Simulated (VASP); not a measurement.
Here is a VASP 6.6.1 calculation.

Contents of INCAR:

```
SYSTEM = ZnP
ALGO = Normal
EDIFF = 1E-6
ENCUT = 520
GGA = 91
ISIF = 2
ISMEAR = -1
LASPH = .TRUE.
LCHARG = .FALSE.
LREAL = .FALSE.
LWAVE = .FALSE.
NBANDS = 16
NELM = 80
PREC = Accurate
SIGMA = 0.05
```

The input KPOINTS:

```
k-points
0
G
  8 8 8
  0 0 0
```

Contents of POSCAR:

```
ZnP
1.0
    3.4193851600      0.0000000000      0.0000000000
    0.0000000000      3.4193851600      0.0000000000
    0.0000000000      0.0000000000      3.4193851600
Zn P
1 1
Direct
    0.0000000000      0.0000000000      0.0000000000
    0.5000000000      0.5000000000      0.5000000000
```

Contents of KPOINTS_OPT:

```
path GXMGRX,MR
15
line-mode
reciprocal
 0.0000000000  0.0000000000  0.0000000000  G
 0.0000000000  0.5000000000  0.0000000000  X

 0.0000000000  0.5000000000  0.0000000000  X
 0.5000000000  0.5000000000  0.0000000000  M

 0.5000000000  0.5000000000  0.0000000000  M
 0.0000000000  0.0000000000  0.0000000000  G

 0.0000000000  0.0000000000  0.0000000000  G
 0.5000000000  0.5000000000  0.5000000000  R

 0.5000000000  0.5000000000  0.5000000000  R
 0.0000000000  0.5000000000  0.0000000000  X

 0.5000000000  0.5000000000  0.0000000000  M
 0.5000000000  0.5000000000  0.5000000000  R
```

Potentials or basis: VASP PAW PBE potentials, release 64 (Zn, P).

Command:

```console
$ cat potpaw_PBE.64/Zn/POTCAR potpaw_PBE.64/P/POTCAR > POTCAR
$ mpirun -np 1 vasp_std > vasp.out
```

Problem. Predict the pressure.

Solution. -11.6 GPa.

Problem. Estimate the band gap along the path.

Solution. None (metal or under the smearing width).

Levels at the corners of the path, in eV from the Fermi level:
| point | band 6 | band 7 | band 8 | band 9 | band 10 | band 11 | band 12 | band 13 |
| --- | --- | --- | --- | --- | --- | --- | --- | --- |
| Γ | -6.69 | -0.26 | -0.15 | -0.15 | -0.15 | 5.60 | 5.60 | 10.73 |
| X | -6.68 | -5.73 | 1.18 | 1.18 | 3.92 | 4.34 | 6.30 | 6.30 |
| X | -6.68 | -5.73 | 1.18 | 1.18 | 3.92 | 4.34 | 6.30 | 6.30 |
| M | -6.34 | -3.91 | -3.91 | -1.93 | 1.62 | 7.86 | 7.86 | 8.47 |
| M | -6.34 | -3.91 | -3.91 | -1.93 | 1.62 | 7.86 | 7.86 | 8.47 |
| Γ | -6.69 | -0.26 | -0.15 | -0.15 | -0.15 | 5.60 | 5.60 | 10.73 |
| Γ | -6.69 | -0.26 | -0.15 | -0.15 | -0.15 | 5.60 | 5.60 | 10.73 |
| R | -6.59 | -1.69 | -1.69 | -1.69 | 1.03 | 1.30 | 1.30 | 1.30 |
| R | -6.59 | -1.69 | -1.69 | -1.69 | 1.03 | 1.30 | 1.30 | 1.30 |
| X | -6.68 | -5.73 | 1.18 | 1.18 | 3.92 | 4.34 | 6.30 | 6.30 |
| M | -6.34 | -3.91 | -3.91 | -1.93 | 1.62 | 7.86 | 7.86 | 8.47 |
| R | -6.59 | -1.69 | -1.69 | -1.69 | 1.03 | 1.30 | 1.30 | 1.30 |

Caveat: the PAW data sets were made with another functional, which shifts forces and pressure a little.

Timing: the PW91 band structure behind this (2 atoms in its input) needed 24 s (wall time) on one MPI rank of Intel Xeon Platinum 8488C (Sapphire Rapids). The host was shared, so the time is rough.
